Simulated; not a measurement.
**SiRu: one input, then a changed one**

The structure comes from a relaxation in the same program, started in the rocksalt type. Whether it is a known phase or the ground state wasn't checked. The listed cell was then made from it by scaling, straining or moving an atom.

First run: DFT, PBE, all-electron PAW with datasets made for the crystal, scalar-relativistic.

Command: `dft run input.yaml --threads 1 --pin off --max-ram 2048MiB --backend cpu --events-out ev --progress --plain --runs-dir out` The run took about 21 s on 1 thread of a shared machine.

```yaml
crystal:
  lattice:
    - [0.0, 2.4429284938, 2.4429284938]
    - [2.4429284938, 0.0, 2.4429284938]
    - [2.4429284938, 2.4429284938, 0.0]
  atoms:
    - { symbol: Ru, position: [0.0, 0.0, 0.0] }
    - { symbol: Si, position: [0.5163737908, 0.5163737908, 0.4836262092] }
kpoints:
  mp_grid: { grid: [12, 12, 12] }
scf:
  occupations: { method: fermi_dirac, width: 0.08 }
hamiltonian:
  xc: pbe
  pseudopotentials: { kind: all_electron, datasets: crystal }
output:
  forces: true
  stress: true
  eigenvalues: true
  efg: { contact_densities: true }
```

Result: converged; pressure 0.51 GPa; largest force 0.393 eV/Å; no gap on the k mesh; 9 SCF iterations.

The input is then changed:

```diff
@@ -11,7 +11,9 @@
 scf:
   occupations: { method: fermi_dirac, width: 0.08 }
+  lower_state_search: "off"
 hamiltonian:
   xc: pbe
   pseudopotentials: { kind: all_electron, datasets: crystal }
+  hubbard: { sites: [{ species: Ru, l: d, u_eff: 2.0 }], double_counting: fll }
 output:
   forces: true
```

(1) What does the second run give?

Results:

(1) It was refused before any iteration. The program says:
```
Error: 2 input errors — fix all and re-run
  2. hamiltonian.pseudopotentials.datasets: crystal with hamiltonian.hubbard without hamiltonian.hubbard.projectors: augmentation-sphere — beside datasets made for the crystal a Hubbard term projects on shells inside the augmentation spheres: set hamiltonian.hubbard.projectors: augmentation-sphere, with a U that was fitted under it, at the same cutoff radius
```
